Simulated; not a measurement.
## Calculated field gradients at the nuclei for FeBiO3 at a changed volume

The cell is a structure deposited in the COD, relaxed with PBE at fixed cell and then changed (volume scaled by 0.98, ions relaxed).

```yaml
crystal:
  lattice:
    - [2.76602, 1.59696, 2.28214]
    - [-2.76602, 1.59696, 2.28214]
    - [0.00000, -3.19393, 2.28214]
  atoms:
    - { symbol: Fe, position: [0.50000, 0.50000, 0.50000] }
    - { symbol: Bi, position: [0.00000, 0.00000, 0.00000] }
    - { symbol: O, position: [0.00000, 0.50000, 0.50000] }
    - { symbol: O, position: [0.50000, 0.00000, 0.50000] }
    - { symbol: O, position: [0.50000, 0.50000, 0.00000] }
```

Sites (sets of like atoms) are named by element and the number of their first atom in this list.

Computed with an electronic-structure code: DFT, PBE, plane waves and PAW, scalar-relativistic, collinear spin, 420 eV cutoff, Γ-centred 12×12×12 k-points, Fermi–Dirac smearing 0.05 eV. Start moments as typed (μB): 5 on each Fe, none on the rest. The program fits them to the shells of the files, so those used differ somewhat.

Conventions: |V_zz| ≥ |V_yy| ≥ |V_xx|, η = (V_xx − V_yy)/V_zz, C_Q = eQV_zz/h. Directions are in the Cartesian axes of the cell vectors above, for the atom listed; none is given where the gradient is under 0.02 or η is above 0.95.

| site | first atom | first shell | V_zz (10²¹ V/m²) | η | direction of V_zz (x, y, z) |
| --- | --- | --- | --- | --- | --- |
| Fe | 1 | 6 O at 1.96 Å | <0.005 | – | – |
| Bi | 2 | 12 O at 2.77–2.79 Å | 0.91 | 0.00 | 0.00 0.00 1.00 |
| O | 3 | 2 Fe at 1.96 Å, angle 180°; also 4 Bi at 2.77–2.79 Å | 4.40 | 0.06 | 0.69 0.40 0.60 |

An axis of threefold or higher order runs through Bi, so V_zz lies along it and η is zero. At O V_zz points along the line of its two bonds (within 2°).

The run finds no gap above 0.1 eV (a metal, or nearly one), so the gradients can move by 10 % or more with the k-mesh. Spin–orbit coupling is left out, which by the program's warning shifts gradients at and beside heavy atoms such as Bi by some per cent, and by up to a factor of two. Semilocal functionals can leave a metal where correlation in the d or f shell opens a gap in the real compound, and that would change the values at and beside Fe. At this changed cell the PBE pressure is -7 GPa. Measured BiFeO3 orders antiferromagnetically, but in this run all moments are parallel, as the start or the cell imposes: fields and spin densities carried over to other atoms belong to this order alone, and gaps, moments and gradients can differ too.

The run behind this (5 atoms in its input) took 58 s on one thread of Intel Xeon 6975P-C (Granite Rapids), with a peak memory of 0.95 GiB. Command: `dft run input.yaml --threads 1 --pin off --max-ram 3072MiB --backend cpu --events-out ev --progress --plain --runs-dir out`. The host was shared, and the program was a development build.
